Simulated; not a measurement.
Level of theory: DFT PBE, scalar-relativistic, plane waves, PAW. All cells share a 420 eV cutoff and Γ-centred k meshes spaced at most about 0.3 Å⁻¹ (2π included). No spin polarisation.

All energies are static (0 K, no zero-point motion).

Two forms of Ga2GeO5 were relaxed alike.

A.

```cif
data_structure
_symmetry_space_group_name_H-M 'P2/m'
_symmetry_Int_Tables_number 10
_cell_length_a 7.9907
_cell_length_b 3.0683
_cell_length_c 8.1997
_cell_angle_alpha 90.000
_cell_angle_beta 92.450
_cell_angle_gamma 90.000
_cell_volume 200.86
loop_
_atom_site_label
_atom_site_type_symbol
_atom_site_symmetry_multiplicity
_atom_site_Wyckoff_symbol
_atom_site_fract_x
_atom_site_fract_y
_atom_site_fract_z
_atom_site_occupancy
Ga1 Ga 1 g 0.50000 0.00000 0.50000 1
Ga2 Ga 2 n 0.35885 0.50000 0.16114 1
Ga3 Ga 1 a 0.00000 0.00000 0.00000 1
Ge1 Ge 2 n 0.15729 0.50000 0.65352 1
O1 O 1 f 0.00000 0.50000 0.50000 1
O2 O 2 n 0.64141 0.50000 0.42028 1
O3 O 2 m 0.86678 0.00000 0.23191 1
O4 O 1 e 0.50000 0.50000 0.00000 1
O5 O 2 n 0.86660 0.50000 0.91917 1
O6 O 2 m 0.62698 0.00000 0.70584 1
```

B.

```cif
data_structure
_symmetry_space_group_name_H-M 'Cmcm'
_symmetry_Int_Tables_number 63
_cell_length_a 3.7080
_cell_length_b 9.9125
_cell_length_c 9.7168
_cell_angle_alpha 90.000
_cell_angle_beta 90.000
_cell_angle_gamma 90.000
_cell_volume 357.14
loop_
_atom_site_label
_atom_site_type_symbol
_atom_site_symmetry_multiplicity
_atom_site_Wyckoff_symbol
_atom_site_fract_x
_atom_site_fract_y
_atom_site_fract_z
_atom_site_occupancy
Ga1 Ga 8 f 0.50000 0.36659 0.43238 1
Ge1 Ge 4 c 0.00000 0.18450 0.25000 1
O1 O 8 f 0.00000 0.05452 0.38474 1
O2 O 8 f 0.00000 0.31003 0.41107 1
O3 O 4 c 0.00000 0.25548 0.75000 1
```

Question: Which is lower in energy, and by how much?

Answer: B is lower, by 42 meV/atom. A has space group P2/m (No. 10), 12.6 Å³/atom and a gap of 0.11 eV on its mesh; B has space group Cmcm (No. 63), 11.2 Å³/atom and a gap of 2.39 eV. Counting O atoms around Ga and Ge (those within 1.25 times the shortest such distance or 1.15 times the sum of covalent radii; a plus sign parts nearer from farther groups; a slash parts the counts of unlike sites), A has Ga 4/4+2/6, Ge 4 and B has Ga 4+2, Ge 6. The denser one is the lower, and pressure would at first widen the difference. Both come from invented guesses. The lowest form computed isn't among them: it has space group Pmc2_1 (No. 26), 12.5 Å³/atom and lies 7 meV/atom below the best shown.

Kohn–Sham gaps at this level usually fall short of measured ones. Cells relaxed within their symmetry can be saddle points. Some structure types and database cells were kept out of the candidates from the start, so a known form may be missing.
